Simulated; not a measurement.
The computed numbers are results of PBEsol, scalar-relativistic (no spin polarisation) in a plane-wave PAW code at 420 eV, Γ-centred 10×10×8 mesh, 0.05 eV Gaussian smearing. The datasets are the program's generated set soft_2.

A crystal of composition XGe2, relaxed at this level of theory, gives this pattern between 10° and 80°.

Cu Kα1 powder pattern (kinematic, no thermal factors).
```csv
2θ (°),relative intensity
23.77,1
25.82,5
35.38,100
41.80,66
49.78,5
53.09,11
55.88,26
69.75,28
72.16,24
76.31,11
```

Q: Which lattice and cell does the pattern come from?

A: Hexagonal, space group P6/mmm (No. 191), a = 4.319 Å, b = 4.319 Å, c = 3.447 Å, α = 90.00°, β = 90.00°, γ = 120.00°. The line positions fix the lattice at most, not the space group, and lines under 1 % of the strongest aren't listed; this is the group of the computed cell.

The calculation on XGe2, where X is one element, gave:

- Band gap: zero (metallic)
- Density of states at the Fermi level: 0.56 states/(eV·atom)
- Formation energy from the elements (0 K, uncorrected): -0.19 eV/atom
- Bulk modulus (Birch–Murnaghan): 101 GPa

Sites: X on 1a, Ge on 2d.

Q: Which element is X?
A. Sr
B. Mo
C. Zr
D. Nb

A: C. X is Zr, so the compound is ZrGe2.

This is a trial structure; measured cells of the compound in the Crystallography Open Database are in space group Cmcm.

The equation of state has an unusual shape (B0′ outside 2.8 to 7.5), so B0 is less sure.

Wall-clock times with 3 atoms in the input, where recorded: PBEsol fixed-volume relaxation (4 runs), 4.7 to 7.5 s each; PBEsol single point, 7 s. They ran on 4 threads (processor not recorded). Each time covers all that its run computed. The program was a development build.
